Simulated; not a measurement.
LiNbO3 under strain: Electric field gradients

The cell is a structure deposited in the COD, relaxed with PBE at fixed cell and then changed (z compressed by 2 %, ions relaxed).

```
Li Nb O
1.0
     2.60600    1.50457    4.68962
    -2.60600    1.50457    4.68962
     0.00000   -3.00915    4.68962
Li Nb O
2 2 6
Direct
  0.35697 0.35697 0.35697
  0.64303 0.64303 0.64303
  0.14337 0.14337 0.14337
  0.85663 0.85663 0.85663
  0.56227 0.95579 0.21821
  0.21821 0.56227 0.95579
  0.95579 0.21821 0.56227
  0.43773 0.04421 0.78179
  0.78179 0.43773 0.04421
  0.04421 0.78179 0.43773
```

Atom numbers follow the list; atoms alike are taken as one site, whose name carries the number of the first.

The numbers come from a DFT calculation (PBE, plane waves and PAW, scalar-relativistic, 420 eV cutoff, Γ-centred 7×7×7 k-points, Fermi–Dirac smearing 0.02 eV).

V_zz is the principal component of the electric field gradient with the largest magnitude, η = (V_xx − V_yy)/V_zz and C_Q = eQV_zz/h.

Li-7: I = 3/2, Q = -40.10 mb; ⁹³Nb: I = 9/2, Q = -320.0 mb; ¹⁷O: I = 5/2, Q = -25.58 mb. Nuclear quadrupole moments: year-2017 set (Pyykkö).

Question: What field gradients does the calculation give at each kind of site?

Answer: 

| site | atoms (order as listed) | first shell | V_zz (10²¹ V/m²) | η | C_Q (MHz) |
| --- | --- | --- | --- | --- | --- |
| Li | 1, 2 | 6 O at 2.13–2.23 Å | 0.059 | 0.00 | -0.057 |
| Nb | 3, 4 | 6 O at 1.89–2.14 Å | 8.15 | 0.00 | -63.0 |
| O | 5, 6, 7, 8, 9, 10 | 2 Nb at 1.89–2.14 Å, 2 Li at 2.13–2.23 Å | 1.83 | 0.78 | -1.13 |

An axis of threefold or higher order runs through Li and Nb, so V_zz lies along it and η is zero.

Without spin–orbit coupling (the program notes it for Nb) the gradients can shift by some per cent, and by up to a factor of two, as the program warns. With these PAW files V_zz is typically within 2 to 3 % of all-electron values, but misses above 10 % occur on Li.

The relaxation (4 steps) took 13 s of wall time (44 s of CPU time) and 0.64 GiB at its peak, on 4 threads of Intel Xeon Platinum 8488C (Sapphire Rapids) (x86_64; 16 cores open to the job, memory cap 8.0 GiB, no GPU), a shared host with a load of 0.4 a core.
